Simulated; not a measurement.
## YGe2Pd2: settings compared

Run with:

```bash
dft run input.yaml --threads 1 --pin off --max-ram 2560MiB --backend cpu --events-out ev --progress --plain --runs-dir out
```

Input:

```yaml
crystal:
  lattice:
    - [0.0, 4.223405, 0.0]
    - [4.223405, 0.0, 0.0]
    - [2.111703, 2.111703, -4.867305]
  atoms:
    - { symbol: "Y", position: [0.0, 0.0, 0.0] }
    - { symbol: Pd, position: [0.75, 0.25, 0.5] }
    - { symbol: Pd, position: [0.25, 0.75, 0.5] }
    - { symbol: Ge, position: [0.376, 0.376, 0.248] }
    - { symbol: Ge, position: [0.624, 0.624, 0.752] }
  symmetry: { tolerance: 0.0003 }
kpoints:
  mp_grid: { grid: [5, 5, 5], shift: [0, 0, 0] }
magnetization:
  spin_polarized: false
scf:
  occupations: { method: fermi_dirac, width: 0.0356 }
hamiltonian:
  pseudopotentials: { kind: paw }
  xc: pbe
basis:
  ecutwfc: 420
output:
  forces: true
  stress: true
  eigenvalues: true
  write_density: true
  write_potential: true
  elf: true
  volumetric_format: npy
relax:
  max_steps: 40
  cell: {}
```

Origin of the cell: a known structure type with other elements, at an estimated volume, so it need not be a known compound.

Output of this run (shortened):

```
Pseudopotentials: kind: paw
Pseudopotential: Y, paw, valence charge 11, recommended cutoff 420 eV (normal), Y.paw
Pseudopotential: Pd, paw, valence charge 18, recommended cutoff 420 eV (normal), Pd.paw
Pseudopotential: Ge, paw, valence charge 14, recommended cutoff 420 eV (normal), Ge.paw
Functional definition: PBE
  exchange = pbe_x(kappa = kappa, mu = beta*pi^2/3)
  correlation = pbe_c(beta = beta)
Crystal: 5 atoms, lattice volume = 86.819 Å³
Basis set: ecut = 420 eV, 1677 PW (Γ), exchange–correlation on 60×60×80 points (8 copies of the dense FFT grid, shifted against one another)
Bands: 45, of which v1, the nominal top of the filled ones, is band 38 counted from 1 (37 counted from 0)
Symmetry: 16 space group operations
Space group: I4/mmm (ITA 139), of the structure as read, at distance tolerance 1.3e-3 Å
[… 7 lines left out …]
Initial density: superposition of atomic densities (neutral atoms: chi_scale 0, normalization atom), corrected by the library's trained network
Functional: x = pbe(κ = 0.804, μ = 0.219515), c = pbe(β = 0.066725)
SCF iter   1: F=—  HF=-26388.124040 eV  Δρ=2.29e-3  dr2=3.66e-3  defer=1
SCF iter   2: F=—  HF=-26388.124559 eV  Δρ=1.17e-3  dr2=1.21e-3  defer=5
SCF iter   3: F=—  HF=-26388.124633 eV  Δρ=5.68e-4  dr2=4.25e-4  defer=5
SCF iter   4: F=—  HF=-26388.124573 eV  Δρ=1.49e-4  dr2=3.28e-5  defer=5
SCF iter   5: F=—  HF=-26388.124596 eV  Δρ=4.55e-5  dr2=1.15e-6  defer=5
SCF iter   6: F=—  HF=-26388.124595 eV  Δρ=2.03e-5  dr2=2.63e-7  defer=5
SCF iter   7: F=-26388.124595 eV  HF=-26388.124595 eV  Δρ=5.18e-6  dr2=1.82e-8
relax step   1: F+E_penalty+E_count = -26388.124595 eV  Δ(F+E_penalty+E_count) = +0.000e0 eV  max|allowed force component| = 8.098e-1 eV/Å  Δτ_max = 0.0000 Å  P = +10.511 GPa  Ω = 86.819 Å³ […]
relax step   2: F+E_penalty+E_count = -26388.333921 eV  Δ(F+E_penalty+E_count) = -2.093e-1 eV  max|allowed force component| = 7.042e-2 eV/Å  Δτ_max = 0.0175 Å  P = -1.524 GPa  Ω = 94.634 Å³ […]
relax step   3: F+E_penalty+E_count = -26388.344106 eV  Δ(F+E_penalty+E_count) = -1.018e-2 eV  max|allowed force component| = 6.662e-2 eV/Å  Δτ_max = 0.0090 Å  P = -0.274 GPa  Ω = 93.456 Å³ […]
relax step   4: F+E_penalty+E_count = -26388.346729 eV  Δ(F+E_penalty+E_count) = -2.623e-3 eV  max|allowed force component| = 6.609e-4 eV/Å  Δτ_max = 0.0104 Å  P = +0.052 GPa  Ω = 93.046 Å³ […]
relax step   5: F+E_penalty+E_count = -26388.348284 eV  Δ(F+E_penalty+E_count) = -1.556e-3 eV  max|allowed force component| = 3.815e-2 eV/Å  Δτ_max = 0.0105 Å  P = +0.100 GPa  Ω = 92.843 Å³ […]
relax step   6: F+E_penalty+E_count = -26388.348399 eV  Δ(F+E_penalty+E_count) = -1.143e-4 eV  max|allowed force component| = 1.341e-2 eV/Å  Δτ_max = 0.0007 Å  P = +0.020 GPa  Ω = 92.911 Å³ […]
relax step   7: F+E_penalty+E_count = -26388.348403 eV  Δ(F+E_penalty+E_count) = -4.381e-6 eV  max|allowed force component| = 2.220e-4 eV/Å  Δτ_max = 0.0009 Å  P = -0.001 GPa  Ω = 92.940 Å³ […]
relax step   8: F+E_penalty+E_count = -26388.350236 eV  Δ(F+E_penalty+E_count) = -1.833e-3 eV  max|allowed force component| = 6.856e-4 eV/Å  Δτ_max = 0.0000 Å  P = +0.003 GPa  Ω = 92.940 Å³  stress off target by 2.96e-2 GPa […]
SCF 8 converged in 8 iterations: F = -26388.350236 eV  dr2 = 7.00e-13
basis re-selected at this cell: Δ(F+E_penalty+E_count) = -1.833e-3 eV, ΔP = +0.004 GPa vs the last step (what re-selecting the basis moved, of the pressure what is left beyond the Pulay corre […]
SCF converged after 8 iterations
Free energy (F): -26388.350236 eV
Harris-Foulkes:  -26388.350236 eV  (|F-HF|=7.28e-12)
Internal energy: -26388.333767 eV  (E = F + TS)
E sigma→0 (E₀):  -26388.342002 eV
Entropy (-TS):   -0.016468 eV (-3.294 meV/atom)
Fermi energy:    14.357177 eV
--- Per-component energies (eV) ---
  E_band       = -696.877247
  E_kinetic    = 1557.488998
  E_local      = -9937.623502  (includes V_loc(G=0)·N_el)
  E_nonlocal   = 1320.736499
  E_hartree    = 4229.185088
  E_xc         = -664.357383
  E_vxc        = -755.160770  (∫ρ·V_xc dr)
  E_paw        = -14367.152002  (= ΣΔE_a)
  E_vpaw       = -1340.689567  (= ΣTr[D̂ρ^β])
  E_aug_tail   = 0.000964  (compensation charges beyond the density's cutoff)
  E_ewald      = -8526.612428
  E_smearing   = -0.016468  (= −TS)
  Σ components = -26388.350236   (vs F -26388.350236, Δ=0.00e0)
--- Forces (eV/Å), atoms counted from 1 ---
  atom   1  Y      0.000000    -0.000000     0.000000
  atom   2  Pd    -0.000000     0.000000    -0.000000
  atom   3  Pd     0.000000     0.000000     0.000000
  atom   4  Ge    -0.000000    -0.000000     0.000686
  atom   5  Ge     0.000000     0.000000    -0.000686
  max |Σ_I F_I| component: 1.08e-19 eV/Å
--- Stress (GPa, compression-positive) ---
       -0.010944      -0.000000      -0.000000
       -0.000000      -0.010944      -0.000000
       -0.000000      -0.000000       0.029572
  P = ⅓ Tr σ = 0.0026 GPa (0.026 kbar)
--- Relaxed structure (7 steps of the walk, 7 accepted, 1 SCFs on fresh bases) ---
  F+E_penalty+E_count = -26388.350236 eV   max|allowed force component| = 6.856e-4 eV/Å   (the final SCF, on the basis selected at the relaxed cell)
  cell:  # Å, volume = 92.9399 Å³
    - [-5.620e-15, 4.260315, 2.188e-7]
    - [4.260315, -5.620e-15, 2.188e-7]
    - [2.130158, 2.130158, -5.120577]
  atoms:
    - { symbol: Y, position: [0.0, 0.0, 0.0] }
    - { symbol: Pd, position: [0.750000, 0.250000, 0.500000] }
    - { symbol: Pd, position: [0.250000, 0.750000, 0.500000] }
    - { symbol: Ge, position: [0.380706, 0.380706, 0.238588] }
    - { symbol: Ge, position: [0.619294, 0.619294, 0.761412] }
```

The same input was run again with these changes:

1. `scf.occupations.width` 0.0356 → default; `scf.occupations.method` fermi_dirac → tetrahedron
2. `relax.f_tol` default → 0.005; `relax.max_displacement` default → 0.3; `scf.lower_state_search` default → standard
3. `hamiltonian.hubbard` default → { sites: [{ species: "Y", l: d, u_eff: 2.0 }], double_counting: fll }; `crystal.symmetry` { tolerance: 0.0003 } → { detect: false }
4. `kpoints.mp_grid.grid` [5, 5, 5] → [4, 4, 4]; `scf.occupations.method` fermi_dirac → methfessel_paxton; `scf.occupations.width` 0.0356 → 0.15

| run | end | SCF iterations | volume (Å³/atom) | max force component (eV/Å) | gap on mesh (eV) | moment (μB) | ΔE(σ→0) (meV/atom) |
| --- | --- | --- | --- | --- | --- | --- | --- |
| base | converged | 54 | 18.59 | 0.001 | none | – | 0 |
| 1 | converged | 68 | 18.57 | 0.007 | none | – | -1.60 |
| 2 | converged | 61 | 18.59 | 0.001 | none | – | 0.00 |
| 3 | converged | 46 | 18.93 | 0.002 | none | – | – |
| 4 | converged | 50 | 18.47 | 0.000 | none | – | 14.77 |

Energies are compared only where functional, datasets, charge and starting cell are the same.

Not properties of the system: run 4 (too coarse or loose: `kpoints.mp_grid.grid` = [4, 4, 4]).

Caveats of the base run: no moments, though an odd count or open d shells may carry them; the k mesh is coarse if the cell is a metal; the relaxation held the start's symmetry, so the end may be a saddle point.

Run 1: forces and stress under tetrahedra may miss the slope of the energy.
Run 2: the end state was compared with a single point and may differ.
Run 3: the displaced walk ended near the symmetry of the start; the program displaced the start to leave a saddle point.

The base run ran for 16 s of wall time on 1 CPU thread(s) of a shared host, from the program's own first density.
